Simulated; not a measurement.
Computed with DFT PBE, scalar-relativistic, plane waves, PAW. All cells share a 420 eV cutoff and Γ-centred k meshes spaced at most about 0.3 Å⁻¹ (2π included). No spin polarisation.

Energies over the elements count from the elements' standard structures at the same level, with no fitted energy shifts.

Temperature and zero-point effects are left out. Kohn–Sham gaps at this level usually fall short of measured ones. The reference form of S is held partly by dispersion forces, which this level lacks.

The competitors are the elements and 10 reference phases of this chemical system (from databases or known types, among them Cd2S, CdS, CdS2, Zn3Cd, Zn3CdS4, ZnCd3S4, ZnCdS2, ZnS), relaxed at the same level; other known phases may be missing.

**Question.** Find a crystal containing Zn, Cd and S that lies within 0.1 eV/atom of the hull of database phases or under it, with a gap near 1.5 eV.

**Answer.** Zn₃CdS₄, space group P3m1 (No. 156), at -0.757 eV/atom against the elements, with a gap of 1.53 eV on its mesh. Around Zn on its first site lie 4 S at 2.36–2.39 Å; around Zn on its second site lie 4 S at 2.36–2.39 Å; around Cd lie 4 S at 2.50–2.55 Å; S on its first site is surrounded by 3 Zn at 2.39 Å and 1 Cd at 2.55 Å; 4 more sites not described.

```
Zn Cd S
1.0
     3.92010    0.00000    0.00000
    -1.96005    3.39491    0.00000
     0.00000    0.00000   12.96084
Zn Cd S
3 1 4
Direct
  0.33333 0.66667 0.50265
  0.66667 0.33333 0.26196
  0.66667 0.33333 0.74279
  0.33333 0.66667 0.00642
  0.33333 0.66667 0.20319
  0.33333 0.66667 0.68477
  0.66667 0.33333 0.44404
  0.66667 0.33333 0.92417
```

The lowest competing mixture:

```csv
phase,space group,source,share of atoms,ΔE_f (eV/atom)
CdS,P6_3mc (No. 186),COD,0.2500,-0.660
ZnS,F-43m (No. 216),COD,0.7500,-0.822
```

The candidate lies 24 meV/atom above it (25 meV/atom from unrounded values). The candidate matches no cell in the subsets of the Crystallography Open Database and the Materials Project at hand. That margin is within the range where metastable phases are often made. Checks: no imaginary mode on a 2×2×1 q mesh. Other answers may fit too; this one was computed.
